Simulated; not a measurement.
# Sn2S3 under strain — electric field gradients

The cell is a COD entry, relaxed with PBE at fixed cell and then changed (z compressed by 2 %, ions relaxed).

```
Sn S
1.0
     8.86400    0.00000    0.00000
     0.00000    3.74700    0.00000
     0.00000    0.00000   13.73960
Sn S
8 12
Cartesian
  1.4894 0.9367 13.0293
  7.3746 2.8102 0.7103
  5.9214 0.9367 7.5801
  2.9426 2.8102 6.1595
  4.3619 2.8102 11.3937
  4.5021 0.9367 2.3459
  8.7939 2.8102 9.2157
  0.0701 0.9367 4.5239
  2.5707 0.9367 10.7637
  6.2933 2.8102 2.9759
  7.0027 0.9367 9.8457
  1.8613 2.8102 3.8939
  8.7139 2.8102 12.2329
  0.1501 0.9367 1.5067
  4.2819 2.8102 8.3765
  4.5821 0.9367 5.3631
  3.0348 2.8102 0.1205
  5.8292 0.9367 13.6191
  7.4668 2.8102 6.7493
  1.3972 0.9367 6.9903
```

Atom numbers follow the list; atoms alike are taken as one site, whose name carries the number of the first.

The numbers come from a DFT calculation (PBE, plane waves and PAW, scalar-relativistic, 420 eV cutoff, Γ-centred 4×9×3 k-points, Fermi–Dirac smearing 0.02 eV).

C_Q = eQV_zz/h, which is 24.18 MHz for Q = 1 b and V_zz = 10²¹ V/m²; η = (V_xx − V_yy)/V_zz.

S-33: I = 3/2, Q = -69.40 mb. Quadrupole moments are those of Pyykkö's year-2017 table.

Problem. Give the quadrupolar parameters of the distinct sites.

Solution. 

| site | atoms (order as listed) | first shell | V_zz (10²¹ V/m²) | η | C_Q (MHz) |
| --- | --- | --- | --- | --- | --- |
| Sn1 | 1, 2, 3, 4 | 6 S at 2.51–2.61 Å | -3.37 | 0.62 | – |
| Sn5 | 5, 6, 7, 8 | 6 S at 2.67–3.26 Å; also 2 S at 3.59 Å | -11.20 | 0.71 | – |
| S9 | 9, 10, 11, 12 | 3 Sn at 2.51–2.67 Å | 5.30 | 0.04 | -8.89 |
| S13 | 13, 14, 15, 16 | 4 Sn at 2.59–3.02 Å | -3.63 | 0.47 | 6.09 |
| S17 | 17, 18, 19, 20 | 3 Sn at 2.57–2.80 Å; also 2 Sn at 3.26 Å | -5.97 | 0.89 | 10.0 |

Sn has no stable isotope with a ground-state quadrupole moment in the table, so no C_Q is given.

Without spin–orbit coupling (the program notes it for Sn) the gradients can shift by some per cent, and by up to a factor of two, as the program warns. With a gap of 0.5 eV on this mesh, the gradients can still move by some per cent as the k-mesh gets denser.

The run behind this (20 atoms in its input) needed 2.4 min of wall time on 4 threads of Arm Neoverse V1, with a peak memory of 2.2 GiB. The command was `dft run input.yaml --threads 4 --pin off --max-ram 8192MiB --backend cpu --events-out ev --progress --plain --runs-dir out`. The host was shared, so the time is rough. The program was a development build.
